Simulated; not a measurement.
Calculated with an electronic-structure code: BaZrO₃, relaxation

Launch command:

```bash
dft run input.yaml --threads 2 --pin off --max-ram 3584MiB --backend cpu --events-out ev --progress --plain --runs-dir out
```

Input:

```yaml
crystal:
  lattice:
    - [4.16613858, 0.00522941, -0.01544879]
    - [0.00522941, 4.25749594, 0.01423862]
    - [-0.01544879, 0.01423862, 4.20014376]
  atoms:
    - { symbol: O, position: [0.024662, 0.522076, 0.481735] }
    - { symbol: O, position: [0.486151, 0.000549, 0.51269] }
    - { symbol: O, position: [0.487582, 0.477441, 0.988143] }
    - { symbol: Ba, position: [0.993078, 0.019706, 0.01314] }
    - { symbol: Zr, position: [0.52711, 0.51248, 0.478143] }
kpoints:
  mp_grid: { grid: [4, 4, 4], shift: [0.0, 0.5, 0.5] }
magnetization:
  spin_polarized: false
scf:
  occupations: { method: fermi_dirac }
  lower_state_search: "off"
hamiltonian:
  pseudopotentials: { kind: paw }
  xc: r2scan
basis:
  ecutwfc: 500
  fft_grid_basis: typed
relax:
  max_steps: 60
  cell: { p_target: 0.0 }
output:
  forces: true
  stress: true
  eigenvalues: true
  bader: false
  populations: true
  elf: true
  write_potential: true
  volumetric_format: npy
  dos:
    e_range: [-12, 8]
    de: 0.05
    projected: { site_lists: { Ba: [Ba], O: [O], Zr: [Zr] } }
  write_density: true
checkpoint:
  read: saved_state
```

Origin of the cell: a known structure type with other elements, at an estimated volume, so it need not be a known compound.

The smearing width isn't typed, so it takes its default of 0.1 eV.

The saved state is a converged single point of the same cell.

Steps («new basis» is an SCF on plane waves selected anew at the same cell):

```
step  ΔF (meV/atom)  max force component (eV/Å)  P (GPa)  volume (Å³)  SCF iterations   step was
   1            0.0                       1.176    -0.47        74.50               6   accepted
   2          -35.5                       0.619    -0.52        74.83               8   accepted
   3          -45.0                       0.364     3.33        73.00               6   accepted
   4          -51.0                       0.142     0.88        73.99               6   accepted
   5          -53.0                       0.006     0.01        74.35               6   accepted
   6          -53.0                       0.006     0.01        74.35               6  new basis
```

Step 1, with forces in eV/Å:

```xyz
5
Lattice="4.166 0.005 -0.015 0.005 4.257 0.014 -0.015 0.014 4.200" Properties=species:S:1:pos:R:3:forces:R:3 pbc="T T T" step=1
O     0.098    2.230    2.030   -1.176   -0.215   -0.062
O     2.017    0.012    2.146    0.704    0.175   -0.435
O     2.019    2.049    4.150    0.647    0.260    0.232
Ba    4.137    0.089    0.040    0.659   -0.117   -0.556
Zr    2.191    2.191    2.007   -0.834   -0.103    0.821
```

Step 2, with forces in eV/Å:

```xyz
5
Lattice="4.186 0.001 -0.009 0.001 4.248 0.008 -0.009 0.008 4.207" Properties=species:S:1:pos:R:3:forces:R:3 pbc="T T T" step=2
O    -0.043    2.195    2.048    0.619   -0.085    0.248
O     2.092    0.023    2.114   -0.204    0.030    0.054
O     2.086    2.065    4.225   -0.204    0.250   -0.533
Ba    4.305    0.059   -0.074   -0.521    0.004    0.214
Zr    2.081    2.188    2.083    0.310   -0.200    0.017
```

Step 3, with forces in eV/Å:

```xyz
5
Lattice="4.171 -0.001 -0.005 -0.001 4.194 0.005 -0.005 0.005 4.173" Properties=species:S:1:pos:R:3:forces:R:3 pbc="T T T" step=3
O    -0.016    2.147    2.048    0.364   -0.050    0.124
O     2.088    0.023    2.090   -0.085    0.092    0.007
O     2.083    2.064    4.173   -0.082    0.160   -0.327
Ba    4.242    0.051   -0.052   -0.272    0.001    0.109
Zr    2.094    2.152    2.060    0.074   -0.203    0.087
```

Step 4, with forces in eV/Å:

```xyz
5
Lattice="4.197 -0.001 0.000 -0.001 4.205 0.000 0.000 0.000 4.193" Properties=species:S:1:pos:R:3:forces:R:3 pbc="T T T" step=4
O     0.010    2.142    2.064    0.051   -0.051    0.045
O     2.099    0.016    2.100    0.034    0.111   -0.050
O     2.097    2.077    4.180    0.038    0.113   -0.118
Ba    4.234    0.055   -0.033   -0.023   -0.031   -0.002
Zr    2.128    2.149    2.062   -0.100   -0.142    0.125
```

Step 6, with forces in eV/Å:

```xyz
5
Lattice="4.206 0.000 0.000 0.000 4.204 0.001 0.000 0.001 4.205" Properties=species:S:1:pos:R:3:forces:R:3 pbc="T T T" step=6
O     0.016    2.130    2.080   -0.001    0.000    0.002
O     2.118    0.027    2.081    0.001    0.001   -0.002
O     2.118    2.128    4.183    0.001    0.006   -0.002
Ba    4.222    0.029   -0.022   -0.002   -0.003    0.001
Zr    2.119    2.130    2.081    0.001   -0.003    0.001
```

```yaml
Free_energy_lowered_by: 53.0 meV/atom
Volume_change: -0.20 %
Final_pressure: 0.01 GPa
Relaxation_steps_listed: 6
Formation_energy_elements_under_the_same_functional_gases_as_molecules_uncorrected: -3.599 eV/atom
```

The run took 64 s of wall time on 2 CPU thread(s) of a shared host, from a saved density.
